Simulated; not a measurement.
The calculation used DFT PBE, scalar-relativistic, plane waves, PAW. All cells share a 420 eV cutoff and Γ-centred k meshes spaced at most about 0.3 Å⁻¹ (about 0.25 or finer for metals, 2π included). No spin polarisation.

Each guess is relaxed in cell and atoms at zero pressure, on a coarse mesh first where it starts far from rest and then on a converged one. The steps can't lower the symmetry of the start, but it can rise. Energies are static (0 K, no zero-point motion).

Two unrelaxed guesses for Sb5O:

A.

```
CELL_PARAMETERS angstrom
-3.78737 3.78737 3.08871
3.78737 -3.78737 3.08871
3.78737 3.78737 -3.08871
ATOMIC_POSITIONS crystal
Sb 0.50000 0.50000 0.00000
Sb 0.50000 0.84486 0.34486
Sb 0.50000 0.15514 0.65514
Sb 0.84486 0.50000 0.34486
Sb 0.15514 0.50000 0.65514
O 0.00000 0.00000 0.00000
```

B.

```
CELL_PARAMETERS angstrom
4.59668 0.00000 0.00000
0.00000 4.59668 0.00000
0.00000 0.00000 9.13242
ATOMIC_POSITIONS crystal
Sb 0.00000 0.50000 0.50000
Sb 0.50000 0.00000 0.50000
Sb 0.00000 0.00000 0.83665
Sb 0.00000 0.00000 0.16335
Sb 0.00000 0.00000 0.50000
O 0.50000 0.50000 0.00000
```

Question: Do they relax into the same structure? If not, which is lower?

Answer: No. A ends lower, by 1.34 eV/atom. A: I4/mmm at 29.5 Å³/atom → I4/mmm at 31.3 Å³/atom; B: P4/mmm at 32.2 Å³/atom → P4/mmm at 46.2 Å³/atom. Counting Sb atoms around O (those within 1.25 times the shortest such distance or 1.15 times the sum of covalent radii; a plus sign parts nearer from farther groups; the shortest distance is added where it is long for a bond), the end of A has O 2 and the end of B has O 8+8 from 4.2 Å. The end of B holds Sb–Sb bonds in all directions (shortest 2.63 Å); in the end of A the shortest Sb–Sb distance is 3.09 Å, near bonding range too. End of A. Conventional cell: a = 9.536 Å, c = 4.128 Å. Sb on a site of symmetry 4/mmm has 2 O at 2.06 Å and 4 Sb at 3.09 Å; around Sb on a site of symmetry m2m lie 5 Sb at 3.09–3.14 Å, 1 Sb at 3.35 Å and 2 O at 3.72 Å; O is surrounded by 2 Sb at 2.06 Å and 8 Sb at 3.72 Å. End of B. Conventional cell: a = 5.641 Å, c = 8.711 Å. Sb on a site of symmetry mmm is surrounded by 2 Sb at 2.82 Å; around Sb on a site of symmetry 4mm lie 1 Sb at 2.63 Å, 1 Sb at 3.04 Å, 4 Sb at 4.15 Å and 4 O at 4.20 Å; around O lie 8 Sb at 4.20 Å (long contacts); 1 more site not described.

Ends held by symmetry can be saddle points. Even the lowest of the cells shown lies +0.08 eV/atom against the elements. These runs have no spin–orbit coupling, which can matter for Sb. Some candidate types were left out of the draw beforehand, so a known form may be missing.
